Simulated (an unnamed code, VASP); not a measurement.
**Two plane-wave programs on InGaN2**

INCAR

```
SYSTEM = InGaN2
PREC = Accurate ; ENCUT = 520
EDIFF = 1E-6 ; ISMEAR = -1
SIGMA = 0.02 ; LREAL = .FALSE.
LASPH = .TRUE. ; NELM = 100
ALGO = Normal ; ISIF = 2
LWAVE = .FALSE. ; LCHARG = .FALSE.
GGA = PE ; NBANDS = 26
```

KPOINTS

```
Automatic mesh
0
G
  8 8 6
  0 0 0
```

Contents of POSCAR:

```
InGaN2
1.0
    3.3400057005      0.0000000000      0.0000000000
    0.0000000000      3.3400057005      0.0000000000
    0.0000000000      0.0000000000      4.7227778088
Ga N In
1 2 1
Direct
    0.0000000000      0.0000000000      0.0000000000
    0.0000000000      0.5000000000      0.2193838989
    0.5000000000      0.0000000000      0.7806161011
    0.5000000000      0.5000000000      0.5000000000
```

Input for the unnamed code:

```yaml
crystal:
  lattice:
    - [3.3400057005, 0.0, 0.0]
    - [0.0, 3.3400057005, 0.0]
    - [0.0, 0.0, 4.7227778088]
  atoms:
    - { symbol: Ga, position: [0.0, 0.0, 0.0] }
    - { symbol: "N", position: [0.0, 0.5, 0.2193838989] }
    - { symbol: In, position: [0.5, 0.5, 0.5] }
    - { symbol: "N", position: [0.5, 0.0, 0.7806161011] }
kpoints:
  mp_grid: { grid: [8, 8, 6] }
  band_path:
    path:
      - [0.0, 0.0, 0.0]
      - [0.0, 0.5, 0.0]
      - [0.5, 0.5, 0.0]
      - [0.0, 0.0, 0.5]
      - [0.0, 0.5, 0.5]
      - [0.5, 0.5, 0.5]
    npoints: 1
hamiltonian:
  xc: pbe
scf:
  occupations: { method: fermi_dirac, width: 0.02 }
  n_extra_bands: 5
output:
  forces: true
  stress: true
  eigenvalues: true
```

Change from the starting cell: uniaxial_z strain -1.4%.

Alike in both runs: task single point; functional PBE; k mesh 8 × 8 × 6; occupations fermi-dirac, width 0.02 eV; no spin polarisation.

|  | VASP | unnamed code |
| --- | --- | --- |
| version | VASP 6.6.1 | unnamed code |
| potentials or method | VASP PAW PBE potentials, release 64 (Ga_d, N, In_d) | plane waves, PAW |
| plane-wave cutoff (eV) | 520 | 420 |
| valence electrons in the cell | 36 | 36 |

```csv
,VASP,unnamed code,unnamed code less VASP
pressure (GPa),7.5,7.4,-0.14
largest component of the traceless stress (GPa),0.78,0.76,-0.018
rms of the force components (eV/Å),0.005,0.010,+0.0051
```

Caveats: spin-orbit coupling is left out, which moves the levels of the heavy elements.
